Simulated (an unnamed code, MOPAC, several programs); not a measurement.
## LaP (CsCl type) from semi-empirical methods to plane-wave DFT

LaP (CsCl type), relaxed with r2SCAN in the unnamed code, was computed with several methods. It is cubic, Pm-3m (No. 221); conventional cell a = 3.650 Å, 24.31 Å³ an atom. La is surrounded by 8 P at 3.16 Å; P is surrounded by 8 La at 3.16 Å. (Calculated; spin-unpolarised; the phase may be known or hypothetical.)

```cif
data_structure
_symmetry_space_group_name_H-M 'Pm-3m'
_symmetry_Int_Tables_number 221
_cell_length_a 3.6497
_cell_length_b 3.6497
_cell_length_c 3.6497
_cell_angle_alpha 90.000
_cell_angle_beta 90.000
_cell_angle_gamma 90.000
_cell_volume 48.61
loop_
_atom_site_label
_atom_site_type_symbol
_atom_site_symmetry_multiplicity
_atom_site_Wyckoff_symbol
_atom_site_fract_x
_atom_site_fract_y
_atom_site_fract_z
_atom_site_occupancy
La1 La 1 a 0.00000 0.00000 0.00000 1
P1 P 1 b 0.50000 0.50000 0.50000 1
```

Gaps and times are for a single point on this cell; volume and bulk modulus come from each method's own relaxation or energy curve at fixed shape. Times are rough, from shared hosts (Arm Neoverse V2), and each method has its own mesh and cell size. PM6 (MOPAC) and PM7 (MOPAC): levels, charges or heat of formation failed a check of plausibility, so no values are given. PM6 (MOPAC), PM7 (MOPAC) treat a cluster of cells at its zone centre, which samples few k points: where these miss a band edge, the gap comes out too large for that reason alone. Gaps from k meshes are read at a limited set of points (mesh, symmetry points, PBE's band edges), so each method's own least gap may be somewhat smaller. xTB and the PM methods were fitted mostly to molecules, and can miss a solid's gap by electronvolts. d marks a direct gap, i an indirect one (no mark: not told apart), a dash a value that wasn't computed or didn't pass its checks.

```csv
method,kind,gap (eV),own volume (Å³/atom),bulk modulus (GPa),atoms computed,processor time
light PBE (260 eV and a coarse mesh),light plane-wave,overlap 0.55,–,–,2,0.64 s
PBE,semilocal,overlap 0.55,24.15,72,2,1.9 s
r2SCAN,semilocal,overlap 0.43,24.31,79,2,4.7 s
PM6 (MOPAC),semi-empirical,–,–,–,54,–
PM7 (MOPAC),semi-empirical,–,–,–,54,–
```

Runs without a result: GFN1-xTB (tblite) (single point), GFN2-xTB (tblite) (single point), PBE/single zeta (GPAW) (single point).

With PBE and r2SCAN the bands overlap or touch, or nearly. Semilocal functionals can close a real gap, so this doesn't show a metal; small gaps of other methods may in turn close between the points read or with spin-orbit coupling, and the solid may be a semimetal.

The runs are scalar-relativistic, without spin-orbit coupling.
